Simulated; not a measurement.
LuN (rocksalt), relaxed with r2SCAN in a plane-wave code. Space group Fm-3m (No. 225), cubic; conventional cell a = 4.738 Å, 13.29 Å³ an atom. Around Lu lie 6 N at 2.37 Å; around N lie 6 Lu at 2.37 Å.

The axes x, y and z are those of this cell:
```yaml
crystal:
  lattice:
    - [0.00000, 2.36891, 2.36891]
    - [2.36891, 0.00000, 2.36891]
    - [2.36891, 2.36891, 0.00000]
  atoms:
    - { symbol: Lu, position: [0.00000, 0.00000, 0.00000] }
    - { symbol: N, position: [0.50000, 0.50000, 0.50000] }
```

Unstrained: The HSE06 gap is indirect, 0.847 eV (Γ to X), below the direct gap of 1.582 eV at X. Meshes: HSE06 6×6×6. Strains are changes of length per length. After each strain the atoms were relaxed again with r2SCAN within the symmetry that the strain leaves, so tilts or polar shifts that break it weren't tested; points keep the names that they have in the unstrained zone. The values are computed, spin-unpolarised, and not measurements.

Q: Estimate what uniaxial -0.85 % along z, other directions held does to the gap.

A: HSE06: the gap goes from 0.847 to 0.775 eV (-0.072 eV); with HSE06 the top three valence levels at Γ, degenerate before, become 1+2 from the top over 33 meV.

Q: Apply uniaxial +0.45 % along x, other directions held. How far does the gap move, against the unstrained cell?

A: HSE06: the gap goes from 0.847 to 0.853 eV (+0.006 eV); with HSE06 the top three valence levels at Γ, degenerate before, become 2+1 from the top over 16 meV.

Q: Apply epitaxial +4.47 % in the plane normal to [111], free normal strain -1.88 %. How far does the gap move, against the unstrained cell?

A: HSE06: the gap goes from 0.847 to 0.857 eV (+0.010 eV); with HSE06 the top three valence levels at Γ, degenerate before, become 1+2 from the top over 265 meV.

Spin-orbit coupling is left out.

The meshes of the hybrids are coarse, so their gaps aren't converged to the digits shown.

The splittings at Γ are without spin-orbit coupling, which regroups them where it is of like size or larger.

Time and hardware: 4 timed runs behind this (HSE06 single point; inputs of 2 atoms) took 22 s to 3.1 min of wall time each, on 2 to 4 threads (processor not recorded). Launch command of the longest: `dft run input.yaml --threads 2 --pin off --max-ram 2211MiB --backend cpu --events-out ev --progress --plain --runs-dir out`. The program was a development build.
